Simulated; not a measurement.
Relaxed sheet of TiCl₂ (a trial structure of the 1H type):

```
CELL_PARAMETERS angstrom
3.23882 0.00000 0.00000
-1.61941 2.80490 0.00000
0.00000 0.00000 32.00000
ATOMIC_POSITIONS crystal
Ti 0.00000 0.00000 0.50000
Cl 0.33333 0.66667 0.54956
Cl 0.33333 0.66667 0.45044
```

Level of theory: DFT PBE+D3(BJ), scalar-relativistic, plane waves, PAW. Cutoff 420 eV; k points 12×12×1 on the computed 3-atom cell (Γ-centred); Gaussian smearing, width 0.02 eV; no spin polarisation. No periodic images along c.

Atoms relax at each strain; stress is positive in compression. Unstrained: gap 0.93 eV, thickness 3.172 Å.

Task: Which strain in the plane gives ΔE (meV/cell) = 9.8, σxx (N/m) = -1.68, σyy (N/m) = -0.32?

Result: Strain along x (y held) of +2 %. Stress that grows in proportion gives ΔE = ½σεA, with A = 9.08 Å² unstrained, so ε is about +2.1 %; negative stress means stretching. The gap is then 0.92 eV.

Cost: 4 runs of about 2.9 core-minutes in all, on Intel Xeon 6975P-C (Granite Rapids) (shared hosts).